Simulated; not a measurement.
# V2N: properties of a relaxed candidate, part 2 of 2

This session takes a relaxed cell of V2N and sets out to see whether it has a gap, which orbitals make up the states near it and how charge is shared, tighten the relaxation, compute its phonons and see how the gap depends on the functional.

DFT PBE, scalar-relativistic, plane waves, PAW. The steps go on from the part before.

## Step 7: Linear response at Γ

input.yaml

```yaml
crystal:
  lattice:
    - [2.880527289, 0.0, 0.0]
    - [-1.4402636445, 2.4946098085, 0.0]
    - [0.0, 0.0, 4.4322363638]
  atoms:
    - { symbol: V, position: [0.6666666667, 0.3333333333, 0.2496957054] }
    - { symbol: V, position: [0.3333333333, 0.6666666667, 0.7503042946] }
    - { symbol: "N", position: [0.0, 0.0, 0.0] }
basis:
  ecutwfc: 420
kpoints:
  mp_grid: { grid: [18, 18, 10] }
hamiltonian:
  xc: pbe
scf:
  occupations: { method: fermi_dirac, width: 0.15 }
output:
  eigenvalues: true
phonons:
  method: dfpt
  eigenvectors: true
```

Command:

```
$ dft run input.yaml --threads 1 --pin off --max-ram 3072MiB --backend cpu --events-out ev --progress --plain --runs-dir out
```

Output:

```text
Warning: RAYON_NUM_THREADS=1 ignored (pool sized by the plan → 1); use --threads N
band count auto-derived: 21 (N_el = 31.0; filled up to band 16; 20 by the electrons, moments and atoms)
[... 9 set-up lines as earlier in the session ...]
Crystal: 3 atoms, lattice volume = 31.849 Å³
Basis set: ecut = 420 eV, 627 PW (Γ), exchange–correlation on 40×40×60 points (8 copies of the dense FFT grid, shifted against one another)
Bands: 21, of which v1, the nominal top of the filled ones, is band 16 counted from 1 (15 counted from 0)
[... 1 set-up line as earlier in the session ...]
k-points: 866 of 3240 (irreducible under 2 space group operations, time reversal used)
[... 8 set-up lines as earlier in the session ...]
SCF iter   1: F=—  HF=-6211.630769 eV  |F-HF|=—  |Δ(HF+E_count)|=         —  Δρ=6.40e-3  dr2=9.98e-3  ethr=1.77e-3  ⟨swp⟩=4.9  Hψ=141035  notcnv=0  defer=2
automatic band count: the SCF goes on with 26 bands, as 21 were too few: they end inside the smearing window of the response
preconditioner: auto → none  [metal: Δε(μ)=0.001 eV  Ē_g=10.221 eV  σ=0.150 eV  W_gap=0.00  n_scr=8 (ndim 8)  ℏωp=25.5 eV  f_vac=0.000  D(μ)=1.81/eV (n_scr^D=22)  sad-step TF]
SCF iter   2: F=—  HF=-6211.629701 eV  |F-HF|=—  |Δ(HF+E_count)|=   1.07e-3  Δρ=3.45e-3  dr2=3.03e-3  ethr=3.22e-5  ⟨swp⟩=1.0  Hψ=29452  notcnv=0  defer=2
SCF iter   3: F=—  HF=-6211.629321 eV  |F-HF|=—  |Δ(HF+E_count)|=   3.80e-4  Δρ=2.52e-4  dr2=9.79e-6  ethr=9.76e-6  ⟨swp⟩=2.1  Hψ=25679  notcnv=0  defer=2
SCF iter   4: F=—  HF=-6211.629325 eV  |F-HF|=—  |Δ(HF+E_count)|=   3.83e-6  Δρ=5.53e-5  dr2=7.70e-7  ethr=3.16e-8  ⟨swp⟩=2.3  Hψ=34764  notcnv=0  defer=2
SCF iter   5: F=—  HF=-6211.629325 eV  |F-HF|=—  |Δ(HF+E_count)|=   8.08e-7  Δρ=2.65e-5  dr2=3.00e-7  ethr=2.48e-9  ⟨swp⟩=2.7  Hψ=37866  notcnv=0  defer=2
SCF iter   6: F=—  HF=-6211.629325 eV  |F-HF|=—  |Δ(HF+E_count)|=   5.70e-8  Δρ=6.37e-6  dr2=1.24e-8  ethr=9.68e-10  ⟨swp⟩=2.0  Hψ=26146  notcnv=0  defer=2
SCF iter   7: F=—  HF=-6211.629325 eV  |F-HF|=—  |Δ(HF+E_count)|=   3.53e-9  Δρ=7.83e-7  dr2=1.46e-10  ethr=4.01e-11  ⟨swp⟩=2.3  Hψ=30574  notcnv=0  defer=2
SCF iter   8: F=-6211.629325 eV  HF=-6211.629325 eV  |F-HF|=3.64e-12  |Δ(HF+E_count)|=  3.18e-11  Δρ=1.40e-7  dr2=6.32e-12  ethr=1.00e-12  ⟨swp⟩=5.3  Hψ=77045  notcnv=0
SCF 1 converged in 8 iterations: F = -6211.629325 eV  dr2 = 6.32e-12
DFPT response loops at Γ: preconditioner auto → Kerker (q_TF=auto, 2.716 Å⁻¹) (partly filled bands, converged f_vac=0.000); β = 1.00, the filter's whole step (`scf.mixing.beta` (0.50) is not read by the response loops under this deck's `scf.mixing.preconditioner`; to damp them name `kerker` or `kerker_dos`, under which they read `scf.mixing.beta`, and type it under 1.00, their step now; both keys bind the ground state too); Broyden in place of MSR1
SCF converged after 8 iterations
Free energy (F): -6211.629325 eV
Harris-Foulkes:  -6211.629325 eV  (|F-HF|=3.64e-12)
Internal energy: -6211.491789 eV  (E = F + TS)
E sigma→0 (E₀):  -6211.560557 eV
Entropy (-TS):   -0.137536 eV (-45.845 meV/atom)
Fermi energy:    17.047699 eV
--- Per-component energies (eV) ---
  E_band       = -272.343244
  E_kinetic    = 805.721341
  E_local      = -1989.365379  (includes V_loc(G=0)·N_el)
  E_nonlocal   = -48.708016
  E_hartree    = 890.763282
  E_xc         = -322.413020
  E_vxc        = -409.183621  (∫ρ·V_xc dr)
  E_paw        = -2351.380558  (= ΣΔE_a)
  E_vpaw       = -412.334848  (= ΣTr[D̂ρ^β])
  E_aug_tail   = 0.000651  (compensation charges beyond the density's cutoff)
  E_ewald      = -3196.110091
  E_smearing   = -0.137536  (= −TS)
  E_closure    = 0.000000  (closes the sum)
  Σ components = -6211.629325   (vs F -6211.629325, Δ=0.00e0)
--- Band table (eV; the first three rows and the last of 866) ---
  k-point 0: bands = ["-47.6468", "-47.5196", "-21.7776", "-21.3127", "-21.3127", "-21.2237", "-21.2237", "-21.0935", "0.0850", "9.8132", "11.8865", "11.8865", "13.8475", "16.6881", "16.7644", "16.7644", "16.9781", "16.9781", "17.9083", "17.9083", "18.4111", "21.6375", "21.6375", "24.8005", "27.6106", "34.2714"]
  k-point 1: bands = ["-47.6437", "-47.5227", "-21.7620", "-21.3106", "-21.3106", "-21.2258", "-21.2258", "-21.1105", "0.0993", "9.7448", "11.8727", "11.8727", "13.9550", "16.6013", "16.6901", "16.6901", "17.0476", "17.0476", "17.9976", "17.9976", "18.5278", "21.5502", "21.5502", "24.4330", "27.9565", "34.3348"]
  k-point 2: bands = ["-47.6349", "-47.5317", "-21.7166", "-21.3042", "-21.3042", "-21.2322", "-21.2322", "-21.1593", "0.1372", "9.5750", "11.8371", "11.8371", "14.2438", "16.3945", "16.5215", "16.5215", "17.2592", "17.2592", "18.1859", "18.1859", "18.8027", "21.3115", "21.3115", "23.6907", "28.6556", "33.6442"]
  k-point 865: bands = ["-47.5490", "-47.5089", "-21.6743", "-21.5824", "-21.4830", "-21.4217", "-21.3597", "-21.2445", "1.1051", "9.8601", "10.9944", "11.4052", "14.5905", "14.8207", "15.4477", "17.7834", "18.3548", "18.6194", "19.0311", "19.5592", "19.6894", "20.6846", "22.8387", "26.3257", "27.8185", "29.2497"]
--- Phonons (Γ-DFPT): 4 representative perturbations + reference, on 866 of 3240 k-points (Σ response iterations 16) ---
  k mesh reduced under 2 symmetry operations, with k and −k counted as one. Each operation leaves every solved perturbation unchanged. A smaller set is not used because it would not reduce the number of displacements times k-points to solve
  ASR residual: 1.163e-3 → 0.000e0 eV/Å²; symmetrization residual: 1.360e-6 eV/Å²
  ASR residual per site (eV/Å²): 1.16e-3 1.16e-3 7.14e-5
  Γ frequencies (cm⁻¹): 0.00 0.00 0.00 213.18 213.18 348.85 595.26 595.26 595.58
  non-analytic LO–TO correction: not included (Born effective charges unavailable; polar crystals: no LO–TO splitting at Γ)
```

It took 7.9 min on 1 thread of Intel Xeon Platinum 8259CL at 2.50GHz (Skylake/Cascade Lake), shared host; peak memory 2.1 GiB.

Optical levels at the zone centre, without the three acoustic modes (i: imaginary):

```tsv
cm⁻¹	modes
213	2
349	1
595	2
596	1
```

Displacements in the lowest optical mode (213 cm⁻¹), eigenvector over the root of the mass, scaled so that the longest move is 1. It is one member of a degenerate level, so its direction within the level is arbitrary.

```tsv
atom	x	y	z
V1	0.00	-1.00	0.00
V2	0.00	1.00	0.00
N3	0.00	0.00	0.00
```

Displacements in the highest mode (596 cm⁻¹), eigenvector over the root of the mass, scaled so that the longest move is 1.

```tsv
atom	x	y	z
V1	0.00	0.00	-0.14
V2	0.00	0.00	-0.14
N3	0.00	0.00	1.00
```

## Step 8: The same geometry with LDA

input.yaml

```yaml
crystal:
  lattice:
    - [2.8818480128, 0.0, 0.0]
    - [-1.4409240064, 2.4957535889, 0.0]
    - [0.0, 0.0, 4.4219167]
  atoms:
    - { symbol: V, position: [0.6666666667, 0.3333333333, 0.249292] }
    - { symbol: V, position: [0.3333333333, 0.6666666667, 0.750708] }
    - { symbol: "N", position: [0.0, 0.0, 0.0] }
basis:
  ecutwfc: 420
kpoints:
  mp_grid: { grid: [18, 18, 10] }
  band_path:
    path:
      - [[0.0, 0.0, 0.0], [0.5, 0.0, 0.0], [0.33333333, 0.33333333, 0.0], [0.0, 0.0, 0.0], [0.0, 0.0, 0.5], [0.5, 0.0, 0.5], [0.33333333, 0.33333333, 0.5], [0.0, 0.0, 0.5]]
      - [[0.5, 0.0, 0.5], [0.5, 0.0, 0.0]]
      - [[0.33333333, 0.33333333, 0.5], [0.33333333, 0.33333333, 0.0]]
    npoints: 14
hamiltonian:
  xc: lda
scf:
  occupations: { method: gaussian, width: 0.1 }
  n_extra_bands: 7
output:
  forces: true
  stress: true
  eigenvalues: true
  populations: true
  dos: { projected: true, de: 0.02, nscf_kmesh: { grid: [22, 22, 12] } }
  bader: true
  write_density: true
  write_potential: true
  elf: true
  volumetric_format: npy
```

Command:

```
$ dft run input.yaml --threads 1 --pin off --max-ram 3072MiB --backend cpu --events-out ev --progress --plain --runs-dir out
```

Output:

```text
Warning: RAYON_NUM_THREADS=1 ignored (pool sized by the plan → 1); use --threads N
scf.n_extra_bands = 7 over 16 filled bands (N_el = 31.0): the run solves 23 bands
[... 4 set-up lines as earlier in the session ...]
Functional definition: SPW92
  exchange = slater_x
  correlation = pw_c
Crystal: 3 atoms, lattice volume = 31.804 Å³
Basis set: ecut = 420 eV, 627 PW (Γ)
Bands: 23, of which v1, the nominal top of the filled ones, is band 16 counted from 1 (15 counted from 0)
[... 2 set-up lines as earlier in the session ...]
k-points: 330 of 3240
[... 3 set-up lines as earlier in the session ...]
PAW frozen core: V, regenerated for the run's functional, and the local potential with it (the file was generated under x = pbe(κ = 0.804, μ = 0.2195149727645171), c = pbe(β = 0.06672455060314922))
PAW frozen core: N, regenerated for the run's functional, and the local potential with it (the file was generated under x = pbe(κ = 0.804, μ = 0.2195149727645171), c = pbe(β = 0.06672455060314922))
[... 4 set-up lines as earlier in the session ...]
Functional: x = slater, c = lda
SCF iter   1: F=—  HF=-6097.983569 eV  |F-HF|=—  |Δ(HF+E_count)|=         —  Δρ=1.18e-2  dr2=2.76e-2  ethr=1.77e-3  ⟨swp⟩=4.1  Hψ=26589  notcnv=0
preconditioner: auto → none  [metal: Δε(μ)=0.009 eV  Ē_g=7.781 eV  σ=0.100 eV  W_gap=0.05  n_scr=8 (ndim 8)  ℏωp=25.5 eV  f_vac=0.000  D(μ)=1.80/eV (n_scr^D=22)  sad-step TF]
SCF iter   2: F=—  HF=-6097.977418 eV  |F-HF|=—  |Δ(HF+E_count)|=   6.15e-3  Δρ=5.52e-3  dr2=6.57e-3  ethr=8.92e-5  ⟨swp⟩=2.4  Hψ=13068  notcnv=0  defer=469
SCF iter   3: F=—  HF=-6097.975957 eV  |F-HF|=—  |Δ(HF+E_count)|=   1.46e-3  Δρ=8.88e-4  dr2=2.21e-4  ethr=2.12e-5  ⟨swp⟩=2.0  Hψ=9584  notcnv=0  defer=469
SCF iter   4: F=—  HF=-6097.975952 eV  |F-HF|=—  |Δ(HF+E_count)|=   4.87e-6  Δρ=3.45e-4  dr2=7.41e-5  ethr=7.14e-7  ⟨swp⟩=2.0  Hψ=9375  notcnv=0  defer=469
SCF iter   5: F=—  HF=-6097.975931 eV  |F-HF|=—  |Δ(HF+E_count)|=   2.07e-5  Δρ=7.68e-5  dr2=1.33e-6  ethr=2.39e-7  ⟨swp⟩=2.0  Hψ=9397  notcnv=0  defer=469
SCF iter   6: F=-6097.975931 eV  HF=-6097.975931 eV  |F-HF|=1.34e-8  |Δ(HF+E_count)|=   1.21e-8  Δρ=1.06e-5  dr2=1.93e-8  ethr=3.23e-10  ⟨swp⟩=8.4  Hψ=43741  notcnv=0
SCF 1 converged in 6 iterations: F = -6097.975931 eV  dr2 = 1.93e-8
NSCF: frozen V_eff on 129 k-points
NSCF: frozen V_eff on 564 k-points
SCF converged after 6 iterations
Free energy (F): -6097.975931 eV
Harris-Foulkes:  -6097.975931 eV  (|F-HF|=1.34e-8)
Internal energy: -6097.966881 eV  (E = F + TS)
E sigma→0 (E₀):  -6097.971406 eV
Entropy (-TS):   -0.009050 eV (-3.017 meV/atom)
Fermi energy:    16.716313 eV
--- Per-component energies (eV) ---
  E_band       = -275.753832
  E_kinetic    = 804.534343
  E_local      = -1998.513404  (includes V_loc(G=0)·N_el)
  E_nonlocal   = -38.050235
  E_hartree    = 889.264231
  E_xc         = -319.517793
  E_vxc        = -407.577217  (∫ρ·V_xc dr)
  E_paw        = -2239.695986  (= ΣΔE_a)
  E_vpaw       = -414.670971  (= ΣTr[D̂ρ^β])
  E_aug_tail   = 0.000608  (compensation charges beyond the density's cutoff)
  E_ewald      = -3196.760989
  E_core_change = 0.772344  (= ΣΔE_core)
  E_smearing   = -0.009050  (= −TS)
  E_closure    = -0.000000  (closes the sum)
  Σ components = -6097.975931   (vs F -6097.975931, Δ=0.00e0)
--- Forces (eV/Å), atoms counted from 1 ---
  atom   1  V      0.00000000    -0.00000000    -0.48676775
  atom   2  V      0.00000000     0.00000000     0.48676775
  atom   3  N      0.00000000     0.00000000     0.00000000
  max |Σ_I F_I| component: 2.63e-31 eV/Å
--- Stress (GPa, compression-positive) ---
      -14.761285       0.000000       0.000000
       -0.000000     -14.761285      -0.000000
        0.000000      -0.000000     -15.033490
  P = ⅓ Tr σ = -14.8520 GPa (-148.520 kbar)
--- Band table (eV; the first three rows and the last of 330) ---
  k-point 0: bands = ["-47.3473", "-47.2121", "-21.8162", "-21.3355", "-21.3355", "-21.2423", "-21.2423", "-21.1060", "0.0196", "9.4881", "11.5360", "11.5360", "13.6606", "16.3523", "16.4027", "16.4027", "16.6192", "16.6192", "17.5723", "17.5723", "18.1111", "21.3433", "21.3433"]
  k-point 1: bands = ["-47.3441", "-47.2154", "-21.8000", "-21.3333", "-21.3333", "-21.2446", "-21.2446", "-21.1236", "0.0347", "9.4233", "11.5219", "11.5219", "13.7602", "16.2672", "16.3248", "16.3248", "16.6930", "16.6930", "17.6616", "17.6616", "18.2286", "21.2555", "21.2555"]
  k-point 2: bands = ["-47.3347", "-47.2249", "-21.7531", "-21.3267", "-21.3267", "-21.2512", "-21.2512", "-21.1742", "0.0748", "9.2617", "11.4857", "11.4857", "14.0295", "16.0652", "16.1532", "16.1532", "16.9091", "16.9091", "17.8505", "17.8505", "18.5059", "21.0151", "21.0151"]
  k-point 329: bands = ["-47.2159", "-47.2159", "-21.6914", "-21.6914", "-21.6236", "-21.5493", "-21.2345", "-21.2345", "1.1811", "9.9143", "9.9143", "10.9885", "15.2568", "15.3806", "15.3806", "16.9344", "17.3512", "17.3512", "19.1452", "19.1452", "20.1149", "20.3080", "23.7065"]
--- Löwdin populations: 3 sites ---
  site symbol       q [e]
     0      V     12.5151
     1      V     12.5151
     2      N      5.7177
  spilling = 0.008131 (of n_electrons = 31.000000)
--- Bader charges: 3 sites ---
  site symbol  charge [e]  shift [e]
     0      V      0.8017     0.0004
     1      V      0.8017     0.0004
     2      N     -1.6033     0.0009
  estimated error of the sums over rays = 3.7e-4 e
```

It took 82 s on 1 thread of Intel Xeon Platinum 8259CL at 2.50GHz (Skylake/Cascade Lake), shared host; peak memory 0.57 GiB.

Site by site:

```tsv
atom	Löwdin electrons	Bader charge (e)	Bader volume (Å³)
V1	12.52	+0.80	11.2
V2	12.52	+0.80	11.2
N3	5.72	-1.60	9.3
```

The Löwdin counts miss 0.25 of the 31 electrons, which the atomic orbitals do not span, so they are no charges.

bands.tsv at the labelled points (eV, zero at the Fermi level; the bands nearest the Fermi level):

| point | band 12 | band 13 | band 14 | band 15 | band 16 | band 17 | band 18 | band 19 |
| --- | --- | --- | --- | --- | --- | --- | --- | --- |
| Γ | -5.18 | -3.06 | -0.36 | -0.31 | -0.31 | -0.10 | -0.10 | 0.86 |
| M | -5.52 | -3.30 | -1.91 | -0.79 | 1.19 | 1.72 | 1.78 | 2.12 |
| K | -5.48 | -2.45 | -1.93 | -1.93 | 1.45 | 1.45 | 1.65 | 1.83 |
| Γ | -5.18 | -3.06 | -0.36 | -0.31 | -0.31 | -0.10 | -0.10 | 0.86 |
| A | -5.32 | -1.56 | -1.49 | -0.89 | -0.89 | 1.00 | 1.00 | 1.38 |
| L | -5.35 | -2.38 | -1.59 | -0.99 | 0.37 | 0.66 | 1.49 | 1.84 |
| H | -5.73 | -1.46 | -1.34 | -1.34 | 0.22 | 0.64 | 0.64 | 2.43 |
| A | -5.32 | -1.56 | -1.49 | -0.89 | -0.89 | 1.00 | 1.00 | 1.38 |
| L | -5.35 | -2.38 | -1.59 | -0.99 | 0.37 | 0.66 | 1.49 | 1.84 |
| M | -5.52 | -3.30 | -1.91 | -0.79 | 1.19 | 1.72 | 1.78 | 2.12 |
| H | -5.73 | -1.46 | -1.34 | -1.34 | 0.22 | 0.64 | 0.64 | 2.43 |
| K | -5.48 | -2.45 | -1.93 | -1.93 | 1.45 | 1.45 | 1.65 | 1.83 |

Counts of states by energy window (eV from the Fermi level), total and by projection:

| from | to | total | V 4s | V 3d | N 2p |
| --- | --- | --- | --- | --- | --- |
| -7 | -6 | 1.66 | 0.13 | 0.45 | 1.03 |
| -6 | -5 | 2.95 | 0.03 | 0.94 | 1.92 |
| -5 | -4 | 0.00 | 0.00 | 0.00 | 0.00 |
| -4 | -3 | 0.10 | 0.00 | 0.09 | 0.00 |
| -3 | -2 | 2.17 | 0.32 | 1.67 | 0.05 |
| -2 | -1 | 2.93 | 0.24 | 2.43 | 0.11 |
| -1 | 0 | 1.79 | 0.07 | 1.63 | 0.05 |
| 0 | 1 | 2.68 | 0.01 | 2.53 | 0.11 |
| 1 | 2 | 4.94 | 0.05 | 4.58 | 0.25 |
| 2 | 3 | 2.65 | 0.05 | 2.14 | 0.33 |

The solved bands begin to run out at 3.6 eV, so nothing above is shown.

Below -7 eV lie 19 or so more states.

Density in a lattice plane of the grid's cell (edges 2.88 and 4.42 Å, at 0.000 of the third edge), which holds N.

Values in e/Å³, 12 rows by 8 columns:
```
3.08 2.15 0.86 0.40 0.32 0.40 0.86 2.15
1.03 0.79 0.49 0.46 0.54 0.46 0.49 0.79
0.34 0.31 0.33 0.56 0.81 0.56 0.33 0.31
0.18 0.19 0.24 0.41 0.56 0.41 0.24 0.19
0.15 0.16 0.20 0.27 0.31 0.27 0.20 0.16
0.14 0.16 0.19 0.23 0.26 0.23 0.19 0.16
0.15 0.16 0.20 0.27 0.31 0.27 0.20 0.16
0.18 0.19 0.24 0.41 0.56 0.41 0.24 0.19
0.34 0.31 0.33 0.56 0.81 0.56 0.33 0.31
1.03 0.79 0.49 0.46 0.54 0.46 0.49 0.79
3.08 2.15 0.86 0.40 0.32 0.40 0.86 2.15
3.55 3.12 1.14 0.41 0.28 0.41 1.14 3.12
```
Columns run along the first of these edges and rows up along the second, over one cell in 8 and 12 even steps from the bottom left corner. Atoms in the plane (fractional): N at (0.00, 0.00).

ELF in the same plane.

Ten even steps from '0' (0.01) to '9' (0.78):
```
2489964222469984
8999742111247999
9997421111124799
8864211222112468
5542112232211245
3321112232211123
3322111222111223
4333222222222333
4444433333334444
5555444444444555
4444433333334444
4333222222222333
3322111222111223
3321112232211123
5542112232211245
8864211222112468
9997421111124799
8999742111247999
2489964222469984
0269975323579962
```
Columns run along the first of these edges and rows up along the second, over one cell in 16 and 20 even steps from the bottom left corner. Atoms in the plane (fractional): N at (0.00, 0.00).

Both are smooth fields of the valence electrons: close to the nuclei they are not physical.

Maxima of ELF outside the ion cores: 0.80 in the shell around N, 0.7 Å from N; 0.67 between the atoms, 1.6 Å from V.

## Step 9: Variant: xc_grid 1, mp_grid.shift [0.5, 0.5, 0.5], dispersion d3bjatm

input.yaml

```yaml
crystal:
  lattice:
    - [2.8818480128, 0.0, 0.0]
    - [-1.4409240064, 2.4957535889, 0.0]
    - [0.0, 0.0, 4.4219167]
  atoms:
    - { symbol: V, position: [0.6666666667, 0.3333333333, 0.249292] }
    - { symbol: V, position: [0.3333333333, 0.6666666667, 0.750708] }
    - { symbol: "N", position: [0.0, 0.0, 0.0] }
basis:
  ecutwfc: 420
  xc_grid: 1
kpoints:
  mp_grid: { grid: [18, 18, 10], shift: [0.5, 0.5, 0.5] }
hamiltonian:
  xc: lda
  dispersion: d3bjatm
scf:
  occupations: { method: gaussian, width: 0.1 }
output:
  forces: true
  eigenvalues: true
  stress: true
```

Command:

```
$ dft run input.yaml --threads 1 --pin off --max-ram 3072MiB --backend cpu --events-out ev --progress --plain --runs-dir out
```

Output, cut to the lines that bear on the results:

```text
Warning: crystal.symmetry: narrowed to the stabiliser of the k-point mesh — unitary ops 12 → 4; excluded 8 operations that carry a point of the 18×18×10 mesh (shift [0.5, 0.5, 0.5]) off the mesh (the run samples exactly the mesh kpoints.mp_grid names, as under crystal.symmetry.detect: [...]
Warning: the engine holds no damping parameters fitted to this dispersion correction and functional, so the run takes those fitted to pbe (hamiltonian.dispersion, under Limitations)
Warning: RAYON_NUM_THREADS=1 ignored (pool sized by the plan → 1); use --threads N
[...]
[... 4 set-up lines as earlier in the session ...]
[...]
Crystal: 3 atoms, lattice volume = 31.804 Å³
Basis set: ecut = 420 eV, 627 PW (Γ)
Bands: 20, of which v1, the nominal top of the filled ones, is band 16 counted from 1 (15 counted from 0)
Symmetry: 4 space group operations
k-points: 855 of 3240
[...]
SCF iter   1: F=—  HF=-6099.373400 eV  |F-HF|=—  |Δ(HF+E_count)|=         —  Δρ=1.18e-2  dr2=2.76e-2  ethr=1.77e-3  ⟨swp⟩=3.4  Hψ=59223  notcnv=0
[...]
SCF iter   7: F=-6099.365656 eV  HF=-6099.365656 eV  |F-HF|=3.56e-9  |Δ(HF+E_count)|=   2.94e-7  Δρ=4.48e-6  dr2=4.89e-9  ethr=3.23e-10  ⟨swp⟩=3.8  Hψ=60664  notcnv=0
[...]
SCF converged after 7 iterations
Free energy (F): -6099.365656 eV
[...]
E sigma→0 (E₀):  -6099.361428 eV
Entropy (-TS):   -0.008455 eV (-2.818 meV/atom)
Fermi energy:    16.709671 eV
[...]
--- Forces (eV/Å), atoms counted from 1 ---
  atom   1  V     -0.00044037     0.00025425    -0.47652027
  atom   2  V      0.00044037    -0.00025425     0.47652027
  atom   3  N      0.00000000    -0.00000000     0.00000000
[...]
--- Stress (GPa, compression-positive) ---
      -21.281701      -0.010453       0.004601
       -0.010453     -21.293771      -0.002656
        0.004601      -0.002656     -21.468212
  P = ⅓ Tr σ = -21.3479 GPa (-213.479 kbar)
--- Band table (eV; the first three rows and the last of 855) ---
  k-point 0: bands = ["-47.3450", "-47.2128", "-21.8075", "-21.3450", "-21.3392", "-21.2527", "-21.2437", "-21.1125", "0.0485", "9.5146", "11.4133", "11.5315", "13.7646", "16.2138", "16.3681", "16.4109", "16.5520", "16.6385", "17.6334", "17.6794"]
[...]
```

Wall time 41 s (1 thread of Intel Xeon Platinum 8259CL at 2.50GHz (Skylake/Cascade Lake), shared host); peak memory 0.73 GiB.

```tsv
run	ending	energy change	pressure (GPa)	gap (eV)	force (eV/Å)	cycles	time
step 8	converged	0	-14.9	0.00	0.49	6	82 s
variant	converged	-463.2 meV/atom (offset of the dispersion model)	-21.3	0.00	0.48	7	41 s
```

Changing the k-point mesh and dispersion term moves the energy by -463.2 meV/atom, and the pressure goes from -14.9 to -21.3 GPa.

## Step 10: The levels side by side

```tsv
level	gap (eV)	pressure (GPa)	CPU time	against the first
PBE	0.00	0.0	83 s	× 1
LDA	0.00	-14.9	82 s	× 0.98
```

All at the geometry relaxed with the first.

## Step 11: Outcome

The summary covers parts 1 to 2.

| quantity | value |
| --- | --- |
| gap | none (metal) |
| states at the Fermi level | 1.76 per eV per cell |
| Bader charges | V +0.83, N -1.66 e |
| optical modes at Γ | 213 to 596 cm⁻¹ |
| gap (LDA) | none (metal) |
| states at the Fermi level (LDA) | 1.75 per eV per cell |
| Bader charges (LDA) | V +0.80, N -1.60 e |

**Reading.** It comes out metallic. Of the projected weight within 0.25 eV of the Fermi level, the largest part is V 3d (97 %). Charge transfer between the atoms is strong (Bader charges up to 1.7 e). All optical modes at Γ are real, so no distortion that keeps the cell lowers the energy to second order; that says nothing of other wave vectors. All levels find a metal. At this fixed cell LDA gives -14.9 GPa, so it would relax to a smaller volume. The final runs have no spin polarisation, so no magnetic state was tried and one may lie lower. In a metal such response values depend on mesh and smearing, which were not converged here.
